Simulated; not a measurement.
# Calculated ¹⁷⁶Lu nuclear quadrupole resonance for LuPO4

Cell: a structure deposited in the COD (listed for 673 K) whose atoms were relaxed with PBE, the cell held.

Space group I4_1/amd:1 (No. 141); a = 6.8050, c = 5.9725 Å.

```csv
site,Wyckoff,site symmetry,x,y,z
Lu,4a,-4m2,0.0000,0.5000,0.2500
P,4b,-4m2,0.0000,0.0000,0.5000
O,16h,.m.,0.0000,0.1773,0.3371
```

One atom of each set is listed; the run and its k-mesh use a cell of 12 atoms with edges of 5.66, 5.66, 5.66 Å.

Method: Kohn–Sham DFT, r2SCAN, plane waves and PAW, scalar-relativistic, 500 eV cutoff, Γ-centred 5×5×5 k-points, Fermi–Dirac smearing 0.02 eV.

¹⁷⁶Lu: I = 7, Q = 4970 mb (year-2017 value). Static lattice, zero field.

**Question.** The simulated lines lie at 2.64, 7.92, 13.2, 18.5, 23.8, 29.0, 34.3 MHz. What are |C_Q|, η and |V_zz| at Lu?

**Answer.** The lines follow from diagonalising the quadrupole Hamiltonian. Here |C_Q| = 320 MHz, η = 0.00 and |V_zz| = 2.67 × 10²¹ V/m². The calculation gives V_zz negative; the lines don't show the sign. The site has 8 O at 2.26–2.35 Å.

An axis of threefold or higher order runs through Lu, so V_zz lies along it and η is zero.

The largest force is 0.5 eV/Å, so the atoms aren't at the calculated equilibrium and relaxing them would move these values. Without spin–orbit coupling the gradients at and beside Lu can be off by some per cent, at some sites by more.

The run took 37 s of wall time (37 s of CPU time) and 0.88 GiB at its peak, on 1 thread of Arm Neoverse V1 (aarch64; 8 cores open to the job, memory cap 2.5 GiB, no GPU), a shared host with a load of 0.6 a core.
